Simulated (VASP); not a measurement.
# SiC: GW band gap, scheme by scheme

SiC, F-43m (no. 216), 2 atoms in the cell. PBE, GW; PAW potentials Si_GW, C_GW (PBE set).

| GW scheme | Iterations | Frequency points | Quasiparticle gap on the mesh (eV) | Gap of the starting point on the mesh (eV) | Quasiparticle gap at the zone centre (eV) | Starting gap at the zone centre (eV) | Correction of the gap between the band edges on the mesh (eV) | Time (s) |
|---|---|---|---|---|---|---|---|---|
| evGW0 low-scaling | 4 | 12 | 2.27 | 1.31 | 7.48 | 6.22 | 0.96 | 673 |
| evGW0 | 4 | 96 | 2.30 | 1.31 | 7.50 | 6.22 | 0.99 | 70 |
| QSGW0 | 4 | 96 | 2.36 | 1.31 | 7.51 | 6.22 | 1.05 | 133 |
| COHSEX | 6 | 1 | 3.52 | 1.31 | 9.09 | 6.22 | 2.21 | 105 |

Limits: the gaps are those between levels on the mesh, so a band edge that lies off it isn't seen; row 4: static COHSEX leaves out the dynamics of the screening and gives gaps that are too wide.

## Input of the first row

INCAR.step1:
```
SYSTEM = SiC
ALGO = Normal ; EDIFF = 1E-8
ENCUT = 500 ; GGA = PE
ISMEAR = 0 ; KPAR = 4
LASPH = .TRUE. ; LCHARG = .FALSE.
LREAL = .FALSE. ; LWAVE = .TRUE.
NELM = 150 ; PREC = Accurate
SIGMA = 0.05
```

INCAR.step2, as INCAR.step1 but for:
```
- ALGO = Normal
- NELM = 150
+ ALGO = Exact
+ ISTART = 1
+ LOPTICS = .TRUE.
+ NBANDS = 136
+ NELM = 1
```

INCAR.step3:
```
SYSTEM = SiC
ALGO = EVGW0R ; ENCUT = 500
ENCUTGW = 200 ; GGA = PE
ISMEAR = 0 ; ISTART = 1
LASPH = .TRUE. ; LCHARG = .FALSE.
LFOCKSTD = .TRUE. ; LREAL = .FALSE.
LWAVE = .FALSE. ; MAXMEM = 1800
NBANDS = 136 ; NBANDSGW = 14
NELMGW = 4 ; NOMEGA = 12
PREC = Accurate ; PRECFOCK = Fast
SIGMA = 0.05
```

KPOINTS:
```
k-points
0
Gamma
  4 4 4
```

POSCAR:
```
SiC
1.0
    0.0000000000      2.1790000000      2.1790000000
    2.1790000000      0.0000000000      2.1790000000
    2.1790000000      2.1790000000      0.0000000000
Si C
1 1
Direct
    0.0000000000      0.0000000000      0.0000000000
    0.7500000000      0.7500000000      0.7500000000
```

Commands (each step's output is kept before the next begins):
```
cat potpaw_PBE.64/Si_GW/POTCAR potpaw_PBE.64/C_GW/POTCAR > POTCAR
cp INCAR.step1 INCAR
mpirun -np 4 vasp_std > vasp.out
cp INCAR.step2 INCAR
mpirun -np 4 vasp_std > vasp.out
cp INCAR.step3 INCAR
mpirun -np 4 vasp_std > vasp.out
```

Changes of the last row against the first:
```
(step 3)
- ALGO = EVGW0R
- NOMEGA = 12
- NELMGW = 4
- MAXMEM = 1800
- LFOCKSTD = True
+ ALGO = QPGW
+ NOMEGA = 1
+ NELMGW = 6
+ LOPTICS = True
+ LPEAD = True
+ KPAR = 4
```

VASP 6.6.1 took 673 s on 4 cores (Intel Xeon Platinum 8488C (Sapphire Rapids)), a shared host.
